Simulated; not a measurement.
Input file of a DFT run on ThTe with the program:

```yaml
crystal:
  lattice:
    - [4.3822869013, -1.0e-10, 0.0]
    - [-2.1911434506, 3.7951717832, 0.0]
    - [0.0, 0.0, 4.3865335426]
  atoms:
    - { symbol: Th, position: [0.0, 0.0, 0.0] }
    - { symbol: Te, position: [0.6666666667, 0.3333333333, 0.5] }
basis:
  ecutwfc: 420
  ecutrho_ratio: 4
kpoints:
  mp_grid: { grid: [6, 6, 4] }
hamiltonian:
  xc: lda
scf:
  occupations: { method: gaussian, width: 0.05 }
output:
  forces: true
  stress: true
  eigenvalues: true
relax:
  f_tol: 0.04
  max_steps: 40
  cell: { stress_tol: 0.4, fix: [volume] }
```

Launched as:
```sh
dft run input.yaml --threads 4 --pin off --max-ram 4096MiB --backend cpu --events-out ev --progress --plain --runs-dir out
```

The start was a prototype's sites filled with these elements. The Crystallography Open Database lists the compound in space group Pm-3m, so this is a trial structure.

**Question.** What will the run give?

**Answer.** Energy lowered by 2.4 meV/atom, pressure -11.1 GPa, gap on the mesh zero (metallic) (LDA, scalar-relativistic).

**Question.** About how long does the run take on 4 threads of Arm Neoverse N1, with other jobs on the host, and how much memory does it need?

**Answer.** About 5.9 s, with a peak of 0.46 GiB.

Output, machine lines left out:

```
Pseudopotentials: kind: paw
Pseudopotential: Th, paw, valence charge 12, recommended cutoff 420 eV (normal), Th.paw
Pseudopotential: Te, paw, valence charge 16, recommended cutoff 420 eV (normal), Te.paw
Crystal: 2 atoms, lattice volume = 72.955 Å³
Basis set: ecut = 420 eV, 1497 PW (Γ)
Bands: 18, of which v1, the nominal top of the filled ones, is band 14 counted from 1 (13 counted from 0)
Symmetry: 12 space group operations
Space group: P-6m2 (ITA 187), of the structure as read, at distance tolerance 4.2e-5 Å
k-points: 21 of 144 (time reversal used)
Initial density: superposition of atomic densities (neutral atoms: chi_scale 0, normalization atom), corrected by the library's trained network
Initial wavefunctions: pseudopotential atomic-orbital guess
Functional: x = slater, c = lda
```

SCF trace (energy estimate counted from the last row; the run made several SCF loops, for ionic steps, more bands or searches for a lower state, numbered loop.iteration):
```tsv
iteration	ΔE (eV)	density residual (eV)
1.1	1.8e-03	1.79e-2
1.2	4.1e-03	6.33e-3
1.3	4.6e-03	3.28e-4
1.4	4.7e-03	1.03e-4
1.5	4.7e-03	1.24e-5
1.6	4.7e-03	7.80e-7
1.7	4.7e-03	3.40e-8
2.1	-8.5e-04	2.64e-3
2.2	-3.4e-04	1.05e-3
2.3	-3.0e-06	3.70e-5
2.4	6.0e-06	2.58e-6
2.5	6.0e-06	2.47e-7
2.6	6.0e-06	1.48e-8
3.1	3.0e-06	9.21e-8
3.2	1.0e-06	3.04e-8
3.3	0.000	1.73e-9
3.4	0.000	5.51e-10
```

```
SCF converged after 4 iterations
Free energy (F): -19701.176987 eV
E sigma→0 (E₀):  -19701.176400 eV
Entropy (-TS):   -0.001174 eV (-0.587 meV/atom)
Fermi energy:    11.253424 eV
--- Per-component energies (eV) ---
  E_band       = -300.152918
  E_kinetic    = 401.092283
  E_local      = -1765.799077  (includes V_loc(G=0)·N_el)
  E_nonlocal   = -144.102188
  E_hartree    = 960.842779
  E_xc         = -507.653202
  E_vxc        = -280.636393  (∫ρ·V_xc dr)
  E_paw        = -16200.440753  (= ΣΔE_a)
  E_vpaw       = -432.392694  (= ΣTr[D̂ρ^β])
  E_aug_tail   = -0.000199  (compensation charges beyond the density's cutoff)
  E_ewald      = -2446.034994
  E_core_change = 0.919540  (= ΣΔE_core)
  E_smearing   = -0.001174  (= −TS)
--- Forces (eV/Å), atoms counted from 1 ---
  atom   1  Th     0.00000000     0.00000000     0.00000000
  atom   2  Te     0.00000000     0.00000000     0.00000000
--- Stress (GPa, compression-positive) ---
      -11.164807       0.000000       0.000000
        0.000000     -11.164807       0.000000
        0.000000       0.000000     -10.822932
  P = ⅓ Tr σ = -11.0508 GPa (-110.508 kbar)
--- Band table (eV; the first three rows and the last of 21) ---
  k-point 0: bands = ["-29.7169", "-26.1565", "-26.1565", "-26.1495", "-26.1380", "-26.1380", "-7.4180", "-7.2182", "-7.2182", "-1.1914", "8.5549", "8.5549", "8.6280", "9.3983", "11.0325", "11.9097", "11.9097", "11.9806"]
  k-point 1: bands = ["-29.7146", "-26.1566", "-26.1566", "-26.1490", "-26.1380", "-26.1380", "-7.5721", "-7.2074", "-7.2074", "-0.7741", "6.6938", "8.5942", "8.5942", "10.7536", "11.4151", "11.6379", "11.6379", "12.0322"]
  k-point 2: bands = ["-29.7124", "-26.1568", "-26.1568", "-26.1485", "-26.1379", "-26.1379", "-7.7152", "-7.1966", "-7.1966", "-0.3093", "5.5705", "8.6104", "8.6104", "11.5128", "11.5128", "11.5508", "11.7628", "12.0137"]
  k-point 20: bands = ["-29.7014", "-26.1572", "-26.1555", "-26.1478", "-26.1373", "-26.1370", "-7.5478", "-7.4437", "-7.3973", "-0.5230", "6.5582", "7.2415", "8.2500", "11.3911", "11.5949", "12.0016", "12.0523", "12.1506"]
--- Relaxed structure (2 steps of the walk, 2 accepted, 1 SCFs on fresh bases) ---
  F+E_penalty+E_count = -19701.17698668 eV   max|allowed force component| = 6.823e-17 eV/Å   (the final SCF, on the basis selected at the relaxed cell)
  cell:  # Å, volume = 72.9548 Å³
    - [4.34997, 0.00000, 0.00000]
    - [-2.17498, 3.76718, 0.00000]
    - [0.0, 0.00000, 4.45196]
  atoms:
    - { symbol: Th, position: [0.00000, 0.00000, 0.00000] }
    - { symbol: Te, position: [0.66667, 0.33333, 0.50000] }
```

Absolute energies hang on the potentials; compare differences alone.

For elements this heavy, spin–orbit coupling would shift levels and gaps; it isn't included here. The k-mesh is coarse, so small energy differences aren't converged.
